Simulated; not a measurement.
## SiB5C (C2/m) at 2 levels of theory

One geometry, relaxed with PBE; plane waves with PAW potentials, scalar-relativistic. No spin polarisation. Gaps are the least over mesh and band path; pressure is positive in compression.

```
CELL_PARAMETERS angstrom
4.27713 -3.05490 -0.00053
4.27713 3.05490 -0.00053
-2.29613 0.00000 4.74457
ATOMIC_POSITIONS crystal
Si 0.39713 0.39713 0.58856
Si 0.60287 0.60287 0.41144
B 0.01441 0.32308 0.98413
B 0.32308 0.01441 0.98413
B 0.01353 0.01353 0.67542
B 0.17378 0.71692 0.81430
B 0.71692 0.17378 0.81430
B 0.67692 0.98559 0.01587
B 0.98559 0.67692 0.01587
B 0.98647 0.98647 0.32458
B 0.28308 0.82622 0.18570
B 0.82622 0.28308 0.18570
C 0.17762 0.17762 0.26750
C 0.82238 0.82238 0.73250
```

```json
{"level": "PBE", "cutoff (eV)": "420", "k mesh": "6×6×6", "gap (eV)": "2.47", "pressure (GPa)": "0.0"}
```

Task: What comes out on the same cell with r2SCAN?

Result:
| level | cutoff (eV) | k mesh | gap (eV) | pressure (GPa) |
| --- | --- | --- | --- | --- |
| r2SCAN | 500 | 6×6×6 | 2.70 | -1.5 |

It was reached by relaxing an invented guess, and it needn't be the stable form of this composition.

Wall-clock times with 14 atoms in the input, where recorded: PBE cell relaxation (2 runs), 60 to 88 s each; PBE single point, 3 min; r2SCAN single point, 4.9 min. They ran on one thread of Intel Xeon at 2.5 GHz (Skylake/Cascade Lake). This isn't a like-for-like benchmark. The hosts were shared with other jobs. The program was a development build.
